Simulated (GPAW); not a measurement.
# CuO (P6_3/mmc) in GPAW: further runs

The runs below take CuO through band structure, with PBEsol+U.

All numbers are computed with GPAW 26.7.0; they aren't measurements. Logs are shortened: lines on timing, memory, paths and dates and some standing lists are left out, and cuts for length are marked. The log counts tension as positive stress, the text compression.

### Step 1. The crystal as given

Symmetry: P6_3/mmc, No. 194, hexagonal system. The conventional cell has a = 3.180 Å, b = 3.180 Å, c = 4.431 Å, α = 90.00°, β = 90.00°, γ = 120.00°. Around Cu (site symmetry -3m) lie 6 O at 2.14 Å and 2 Cu at 2.22 Å. O (site symmetry -6m2) has 6 Cu at 2.14 Å as nearest neighbours.

Measurements of this composition are mostly on another form, of space group No. 15.

### Step 2. Band structure, PBEsol+U

Contents of run.py:

```python
from ase.dft.bandgap import bandgap
from ase.io import read, write
from ase.units import GPa
from gpaw import GPAW, PW, setup_paths

setup_paths.insert(0, '.')

atoms = read('POSCAR')

calc = GPAW(mode=PW(800),
            xc='PBEsol',
            kpts={'size': (7, 7, 5), 'gamma': True},
            occupations={'name': 'fermi-dirac', 'width': 0.05},
            setups={'Cu': ':d,6.0'},
            nbands=33,
            convergence={'density': 1e-05, 'energy': 1e-05},
            maxiter=150,
            txt='gpaw.txt')
atoms.calc = calc
energy = atoms.get_potential_energy()
forces = atoms.get_forces()
stress = atoms.get_stress()
calc.write('gs.gpw')
write('result.traj', atoms)
print(f'Energy: {energy:.6f} eV')
print('Forces (eV/A):')
print(forces.round(4))
print('Stress (GPa):', (stress / GPa).round(3))
print('Fermi level:', round(calc.get_fermi_level(), 4), 'eV')
print(f'Gap: {bandgap(calc)[0]:.4f} eV, direct: {bandgap(calc, direct=True)[0]:.4f} eV')

path = atoms.cell.bandpath('GMKGALHA,LM,KH', npoints=100, eps=1e-4)
bs_calc = calc.fixed_density(kpts=path, symmetry='off', nbands=46,
                             convergence={'bands': 'CBM+6.0', 'eigenstates': 1e-6}, txt='bands.txt')
bs = bs_calc.band_structure()
bs.write('bs.json')
print(f'Gap on the path: {bandgap(bs_calc)[0]:.4f} eV')
```

Contents of POSCAR:

```
CuO
1.0
    3.1795331014      0.0000000000      0.0000000000
   -1.5897665507      2.7535564380      0.0000000000
    0.0000000000      0.0000000000      4.4314907300
Cu O
2 2
Direct
    0.0000000000      0.0000000000      0.0000000000
    0.0000000000      0.0000000000      0.5000000000
    0.3333333333      0.6666666667      0.2500000000
    0.6666666667      0.3333333333      0.7500000000
```

Potentials or basis: PAW data sets generated in the run's folder for this functional, pw.

Run with:

```
> gpaw-setup -f PBEsol Cu O
> OMP_NUM_THREADS=1 python run.py
```

gpaw.txt:

```text
__  _  _
 | _ |_)|_||  |
 |__||  | ||/\| - 26.7.0

Input parameters:
  mode=PW(ecut=800.0),
  convergence={'density': 1e-05, 'energy': 1e-05},
  kpts=MonkhorstPack(size=(7, 7, 5), gamma=True),
  maxiter=150,
  nbands=33,
  occupations=Occupations(name='fermi-dirac', width=0.05),
  setups={'Cu': ':d,6.0'},
  xc=XC(name='PBEsol')

Diagonalizing LCAO Hamiltonian
Converting LCAO to pw mode

            O

       Cu
         O

       Cu

Atoms  # Å, Bohr magnetons
|   | symbol |         x |        y |        z |    initial magnetic moments |
|---|--------|-----------|----------|----------|-----------------------------|
| 0 |     Cu |  0.000000 | 0.000000 | 0.000000 | ( 0.0000,  0.0000,  0.0000) |
| 1 |     Cu |  0.000000 | 0.000000 | 2.215745 | ( 0.0000,  0.0000,  0.0000) |
| 2 |      O | -0.000000 | 1.835704 | 1.107873 | ( 0.0000,  0.0000,  0.0000) |
| 3 |      O |  1.589767 | 0.917852 | 3.323618 | ( 0.0000,  0.0000,  0.0000) |

Unit cell  # Å
| periodic |         x |        y |        z |  lengths |     angles |
|----------|-----------|----------|----------|----------|------------|
|      yes |  3.179533 | 0.000000 | 0.000000 | 3.179533 |  90.000000 |
|      yes | -1.589767 | 2.753556 | 0.000000 | 3.179533 |  90.000000 |
|      yes |  0.000000 | 0.000000 | 4.431491 | 4.431491 | 120.000000 |

Number of symmetries: 12
Symmetry operations  # r_c * U_cc + t_c -> r_c
|    | kind |            matrix            |
|----|------|------------------------------|
|  0 |  σ   |  1, 1, 0,  0,-1, 0,  0, 0, 1 |
|  1 |  S6  |  1, 1, 0, -1, 0, 0,  0, 0,-1 |
|  2 |  E   |  1, 0, 0,  0, 1, 0,  0, 0, 1 |
|  3 |  C2  |  1, 0, 0, -1,-1, 0,  0, 0,-1 |
|  4 |  C2  |  0, 1, 0,  1, 0, 0,  0, 0,-1 |
|  5 |  C3  |  0, 1, 0, -1,-1, 0,  0, 0, 1 |
|  6 |  S6  |  0,-1, 0,  1, 1, 0,  0, 0,-1 |
|  7 |  σ   |  0,-1, 0, -1, 0, 0,  0, 0, 1 |
|  8 |  σ   | -1, 0, 0,  1, 1, 0,  0, 0, 1 |
|  9 |  i   | -1, 0, 0,  0,-1, 0,  0, 0,-1 |
| 10 |  C3  | -1,-1, 0,  1, 0, 0,  0, 0, 1 |
| 11 |  C2  | -1,-1, 0,  0, 1, 0,  0, 0,-1 |

BZ-sampling:
  Number of BZ points: 245
  Number of IBZ points: 32

  Monkhorst-Pack size: [7, 7, 5]
  Monkhorst-Pack shift: [0, 0, 0]

K-points  # in reciprocal-cell coordinates
|     |                                coordinates |     weight |
|-----|--------------------------------------------|------------|
|   0 | (  0.00000000,   0.00000000,   0.00000000) | 0.00408163 |
|   1 | (  0.00000000,   0.00000000,   0.20000000) | 0.00816327 |
|   2 | (  0.00000000,   0.00000000,   0.40000000) | 0.00816327 |
|   3 | (  0.14285714,   0.00000000,  -0.40000000) | 0.02448980 |
|   4 | (  0.14285714,   0.00000000,  -0.20000000) | 0.02448980 |
|   5 | (  0.14285714,   0.00000000,   0.00000000) | 0.02448980 |
|   6 | (  0.14285714,   0.00000000,   0.20000000) | 0.02448980 |
|   7 | (  0.14285714,   0.00000000,   0.40000000) | 0.02448980 |
|   8 | (  0.28571429,  -0.14285714,   0.00000000) | 0.02448980 |
|   9 | (  0.28571429,  -0.14285714,   0.20000000) | 0.04897959 |
| ... |                                            |            |
|  31 | (  0.42857143,   0.42857143,   0.40000000) | 0.04897959 |

Plane wave coefficients: 2025
Cutoff: 800.0 eV

Spin-components: 1 (collinear spins)
Bands:           33
Projectors:      22
Spin-degeneracy: 2
Datatype:        complex128

Parallelization:
  kpt:    1
  domain: 1
  band:   1

Density:
  Valence electrons: 34.0
  Components: 1
  Grid points: [21 21 30]
  Charge: 0.0  # |e|

Potential:
  Grid points: [21 21 30]

species:
  Cu:
    name:    Copper
    Z:       29.0
    valence: 11
    core:    18
    charge:  0.0  # [|e|]
    Hubbard: {U: 6.0,  # eV
              l: 2,
              scale: True}
    compensation charges:
      type: gauss
      rc: 0.33  # [Å]
      lmax: 2
    cutoffs:
      filter: 2.06  # [Å]
      core: 2.43  # [Å]
    projectors
    | kind |    occ | energy [eV] | rcut [Å] |
    |------|--------|-------------|----------|
    |   4s |  1.000 |      -4.607 |    1.164 |
    |   4p |  0.000 |      -0.637 |    1.164 |
    |   3d | 10.000 |      -5.060 |    1.058 |
    |    s |        |      22.604 |    1.164 |
    |    p |        |      26.574 |    1.164 |
    |    d |        |      22.151 |    1.058 |

    Using partial waves for Cu as LCAO basis

  O:
    name:    Oxygen
    Z:       8.0
    valence: 6
    core:    2
    charge:  0.0  # [|e|]
    compensation charges:
      type: gauss
      rc: 0.21  # [Å]
      lmax: 2
    cutoffs:
      filter: 1.17  # [Å]
      core: 0.83  # [Å]
    projectors
    | kind |    occ | energy [eV] | rcut [Å] |
    |------|--------|-------------|----------|
    |   2s |  2.000 |     -23.808 |    0.688 |
    |   2p |  4.000 |      -8.972 |    0.598 |
    |    s |        |       3.404 |    0.688 |
    |    p |        |      18.239 |    0.598 |
    |    d |        |       0.000 |    0.619 |

    Using partial waves for O as LCAO basis

Reference energy: -94036.894853  # eV

eigensolver:
  PPCG
  Converge bands: occupied
  niter=2

density mixing:
  MSR1-Mixer
  Pratt-step length: 0.05
  Maximum mixing coefficient: 0.75
  Old densities: 10
  SVD Regularization: 0.005
  Good broyden scale: 1.0
  Trust region scale: 1.0
  Backstep threshold: 4.0
  History deletion threshold: 6.0
  Fourier metric: weight=20.0, sigma=0.015

occupation numbers:
  Fermi-Dirac:
    width: 0.0500  # eV

poisson solver:
  ecut: 6400.0  # eV

xc functional:
  name: PBEsol with 2 nearest neighbor stencil

convergence criteria:
- Maximum integral of absolute [dens]ity change: 1e-05 electrons / valence electron
- Maximum [total energy] change in last 3 cyles: 1e-05 eV / valence electron
- Maximum integral of absolute [eigenst]ate change: 4e-08 eV^2 / valence electron
maximum number of iterations: 150

SCF iterations
|iter     | |      energy | eigst |  dens |
|---------|-|-------------|-------|-------|
|iter:   1| |  -21.262958 | -0.14 |       |
|iter:   2| |  -20.310714 | -2.26 | -1.03 |
|iter:   3| |  -19.195409 | -1.95 | -1.13 |
|iter:   4| |  -19.171090 | -3.62 | -1.65 |
|iter:   5| |  -19.164376 | -3.68 | -1.82 |
|iter:   6| |  -19.169279 | -4.04 | -2.27 |
|iter:   7| |  -19.164859 | -4.52 | -2.46 |
|iter:   8| |  -19.164920 | -6.41 | -3.12 |
|iter:   9| |  -19.164963c| -6.13 | -3.32 |
|iter:  10| |  -19.164964c| -8.22c| -4.37 |
|iter:  11| |  -19.164964c| -7.72c| -4.77 |
|iter:  12| |  -19.164964c| -8.71c| -5.54c|

Converged in 12 steps
Energy contributions relative to reference atoms: (reference = -94036.894853)

Energy contributions:
  Kinetic:          43.716382
  Coulomb:         -42.684839
  Zero:              0.414924
  External:          0.000000
  Xc:              -20.595669
  Entropy:          -0.031525
  Spinorbit:         0.000000
  ----------------------------
  Free energy:     -19.180727
  Extrapolated:    -19.164964

dipole moment: (-6.714781, -11.630343, -9.358762)  # |e|*Ang

Fermi level: 5.593
Eigenvalues  # (at kpt = [0.000, 0.000, 0.000])
| band index |      eig [eV] | occ [0-2] |
|------------|---------------|-----------|
|          0 |       -13.022 |     2.000 |
|        ... |               |           |
|          8 |         2.581 |     2.000 |
|          9 |         2.581 |     2.000 |
|         10 |         3.442 |     2.000 |
|         11 |         3.442 |     2.000 |
|         12 |         3.601 |     2.000 |
|         13 |         3.601 |     2.000 |
[... 8 lines left out ...]
|         22 |        18.692 |     0.000 |
|         23 |        23.999 |     0.000 |
|        ... |               |           |
|         32 |        31.009 |     0.000 |

No gap
No difference between direct/indirect transitions

Forces  # eV/Ang
|        x |        y |        z |
|----------|----------|----------|
|  0.00000 | -0.00000 |  0.00000 |  # Cu   0
| -0.00000 |  0.00000 |  0.00000 |  # Cu   1
|  0.00000 |  0.00000 | -0.00000 |  # O    2
| -0.00000 | -0.00000 |  0.00000 |  # O    3

Stress tensor  # eV/Ang^3
|         x |         y |         z |
|-----------|-----------|-----------|
|  0.111871 | -0.000000 |  0.000000 |
| -0.000000 |  0.111871 |  0.000000 |
|  0.000000 |  0.000000 | -0.156010 |

# Writing to gs.gpw (mode='')
```

Run time: 2.5 min. Hardware: 1 thread of Arm Neoverse V1, shared host; peak memory 0.42 GiB.

What came out:

* Free energy: -19.1807 eV
* Pressure: -3.6 GPa
* Band gap along the path: none (metal or under the smearing width)

Levels at the corners of the path, in eV from the Fermi level:
```
point  band 15  band 16  band 17  band 18  band 19  band 20
    Γ    -1.12    -0.77     0.59     0.59     2.17     5.88
    M    -2.13    -2.00     0.27     0.55     7.40     7.50
    K    -1.19    -1.19    -0.87    -0.87     8.03    10.02
    Γ    -1.12    -0.77     0.59     0.59     2.17     5.88
    A    -0.13    -0.13    -0.13    -0.13     4.88     4.88
    L    -0.61    -0.61    -0.55    -0.55     6.75     6.75
    H    -2.19    -2.19     0.51     0.51     8.09     8.09
    A    -0.13    -0.13    -0.13    -0.13     4.88     4.88
    L    -0.61    -0.61    -0.55    -0.55     6.75     6.75
    M    -2.13    -2.00     0.27     0.55     7.40     7.50
    K    -1.19    -1.19    -0.87    -0.87     8.03    10.02
    H    -2.19    -2.19     0.51     0.51     8.09     8.09
```

Caveat: with this Cu data set, volumes or pressures lay over 1.5 % or 2 GPa off other programs in two to four cells of ten; the run has no spin polarisation; U without spin polarisation on a metal has little footing.

### Step 3. Band structure, PBEsol+U

Changes to run.py since step 2:

```diff
@@ -13,3 +13,3 @@
             occupations={'name': 'fermi-dirac', 'width': 0.05},
-            setups={'Cu': ':d,6.0'},
+            setups={'Cu': ':d,8.0'},
             nbands=33,
```

POSCAR is that of step 2.

Potentials or basis: PAW data sets generated in the run's folder for this functional, pw.

Run with:

```
> gpaw-setup -f PBEsol Cu O
> OMP_NUM_THREADS=1 python run.py
```

gpaw.txt:

```text
__  _  _
 | _ |_)|_||  |
 |__||  | ||/\| - 26.7.0

Input parameters:
  mode=PW(ecut=800.0),
  convergence={'density': 1e-05, 'energy': 1e-05},
  kpts=MonkhorstPack(size=(7, 7, 5), gamma=True),
  maxiter=150,
  nbands=33,
  occupations=Occupations(name='fermi-dirac', width=0.05),
  setups={'Cu': ':d,8.0'},
  xc=XC(name='PBEsol')

Diagonalizing LCAO Hamiltonian
Converting LCAO to pw mode

            O

       Cu
         O

       Cu

Atoms  # Å, Bohr magnetons
|   | symbol |         x |        y |        z |    initial magnetic moments |
|---|--------|-----------|----------|----------|-----------------------------|
| 0 |     Cu |  0.000000 | 0.000000 | 0.000000 | ( 0.0000,  0.0000,  0.0000) |
| 1 |     Cu |  0.000000 | 0.000000 | 2.215745 | ( 0.0000,  0.0000,  0.0000) |
| 2 |      O | -0.000000 | 1.835704 | 1.107873 | ( 0.0000,  0.0000,  0.0000) |
| 3 |      O |  1.589767 | 0.917852 | 3.323618 | ( 0.0000,  0.0000,  0.0000) |

Unit cell  # Å
| periodic |         x |        y |        z |  lengths |     angles |
|----------|-----------|----------|----------|----------|------------|
|      yes |  3.179533 | 0.000000 | 0.000000 | 3.179533 |  90.000000 |
|      yes | -1.589767 | 2.753556 | 0.000000 | 3.179533 |  90.000000 |
|      yes |  0.000000 | 0.000000 | 4.431491 | 4.431491 | 120.000000 |

Number of symmetries: 12
Symmetry operations  # r_c * U_cc + t_c -> r_c
|    | kind |            matrix            |
|----|------|------------------------------|
|  0 |  σ   |  1, 1, 0,  0,-1, 0,  0, 0, 1 |
|  1 |  S6  |  1, 1, 0, -1, 0, 0,  0, 0,-1 |
|  2 |  E   |  1, 0, 0,  0, 1, 0,  0, 0, 1 |
|  3 |  C2  |  1, 0, 0, -1,-1, 0,  0, 0,-1 |
[... 146 lines left out ...]
|iter:   1| |  -20.417528 | -0.14 |       |
|iter:   2| |  -19.822475 | -2.35 | -1.09 |
|iter:   3| |  -19.058154 | -2.18 | -1.19 |
|iter:   4| |  -19.033434 | -3.55 | -1.65 |
|iter:   5| |  -19.033712 | -3.75 | -1.86 |
|iter:   6| |  -19.038213 | -4.08 | -2.23 |
|iter:   7| |  -19.035662 | -4.72 | -2.59 |
|iter:   8| |  -19.035741 | -6.52 | -3.21 |
|iter:   9| |  -19.035798c| -6.23 | -3.42 |
|iter:  10| |  -19.035799c| -8.30c| -4.51 |
|iter:  11| |  -19.035799c| -7.90c| -4.92 |
|iter:  12| |  -19.035799c| -8.80c| -5.74c|

Converged in 12 steps
Energy contributions relative to reference atoms: (reference = -94036.894853)

Energy contributions:
  Kinetic:          59.094347
  Coulomb:         -55.807407
  Zero:              0.347575
  External:          0.000000
  Xc:              -22.654324
  Entropy:          -0.031979
  Spinorbit:         0.000000
  ----------------------------
  Free energy:     -19.051789
  Extrapolated:    -19.035799

dipole moment: (-6.661154, -11.537456, -9.284017)  # |e|*Ang

Fermi level: 5.309
Eigenvalues  # (at kpt = [0.000, 0.000, 0.000])
| band index |      eig [eV] | occ [0-2] |
|------------|---------------|-----------|
|          0 |       -13.126 |     2.000 |
|        ... |               |           |
|          8 |         1.992 |     2.000 |
|          9 |         1.992 |     2.000 |
|         10 |         2.915 |     2.000 |
|         11 |         2.915 |     2.000 |
|         12 |         3.488 |     2.000 |
|         13 |         3.488 |     2.000 |
[... 8 lines left out ...]
|         22 |        18.749 |     0.000 |
|         23 |        23.874 |     0.000 |
|        ... |               |           |
|         32 |        30.957 |     0.000 |

No gap
No difference between direct/indirect transitions

Forces  # eV/Ang
|        x |       y |        z |
|----------|---------|----------|
|  0.00000 | 0.00000 |  0.00000 |  # Cu   0
|  0.00000 | 0.00000 |  0.00000 |  # Cu   1
|  0.00000 | 0.00000 | -0.00000 |  # O    2
| -0.00000 | 0.00000 |  0.00000 |  # O    3

Stress tensor  # eV/Ang^3
|         x |         y |         z |
|-----------|-----------|-----------|
|  0.112404 | -0.000000 |  0.000000 |
| -0.000000 |  0.112404 |  0.000000 |
|  0.000000 |  0.000000 | -0.145007 |

# Writing to gs.gpw (mode='')
```

stdout:

```text
Energy: -19.035799 eV
Forces (eV/A):
[[ 0.  0.  0.]
 [ 0.  0.  0.]
 [ 0.  0. -0.]
 [-0.  0.  0.]]
Stress (GPa): [ 18.009  18.009 -23.233   0.      0.     -0.   ]
Fermi level: 5.3093 eV
Gap: 0.0000 eV, direct: 0.0000 eV
Gap on the path: 0.0000 eV
```

bands.txt:

```text
Diagonalizing LCAO Hamiltonian
Converting LCAO to pw mode
convergence criteria:
- Maximum integral of absolute [eigenst]ate change: 1e-06 eV^2 / valence electron
maximum number of iterations: 150

SCF iterations
|iter     | |      energy | eigst |  dens |
[... 105 lines left out ...]
         [0.33333333, 0.33333333, 0.05555556],
         [0.33333333, 0.33333333, 0.11111111],
         [0.33333333, 0.33333333, 0.16666667],
         [0.33333333, 0.33333333, 0.22222222],
         [0.33333333, 0.33333333, 0.27777778],
         [0.33333333, 0.33333333, 0.33333333],
         [0.33333333, 0.33333333, 0.38888889],
         [0.33333333, 0.33333333, 0.44444444],
         [0.33333333, 0.33333333, 0.5       ]])),
  maxiter=150,
  nbands=46,
  occupations=Occupations(name='fermi-dirac', width=0.05),
  setups={'Cu': ':d,8.0'},
  symmetry=Symmetry(point_group=False, time_reversal=False),
  xc=XC(name='PBEsol')
```

It took 2.3 min on 1 thread of Arm Neoverse V1, shared host; peak memory 0.42 GiB.

What came out:

```yaml
Free_energy: -19.0518 eV
Pressure: -4.3 GPa
Band_gap_along_the_path: none (metal or under the smearing width)
```

Stress tensor (GPa, compression positive):
```
-18.01   0.00   0.00
  0.00 -18.01   0.00
  0.00   0.00  23.23
```

Levels at the corners of the path, in eV from the Fermi level:
```
point  band 15  band 16  band 17  band 18  band 19  band 20
    Γ    -0.99    -0.97     0.58     0.58     2.46     6.20
    M    -2.36    -2.29     0.24     0.57     7.69     7.77
    K    -1.23    -1.23    -0.91    -0.91     8.31    10.24
    Γ    -0.99    -0.97     0.58     0.58     2.46     6.20
    A    -0.12    -0.12    -0.12    -0.12     5.15     5.15
    L    -0.63    -0.63    -0.54    -0.54     7.07     7.07
    H    -2.37    -2.37     0.53     0.53     8.40     8.40
    A    -0.12    -0.12    -0.12    -0.12     5.15     5.15
    L    -0.63    -0.63    -0.54    -0.54     7.07     7.07
    M    -2.36    -2.29     0.24     0.57     7.69     7.77
    K    -1.23    -1.23    -0.91    -0.91     8.31    10.24
    H    -2.37    -2.37     0.53     0.53     8.40     8.40
```

Caveat: with this Cu data set, volumes or pressures lay over 1.5 % or 2 GPa off other programs in two to four cells of ten; the run has no spin polarisation; U without spin polarisation on a metal has little footing.
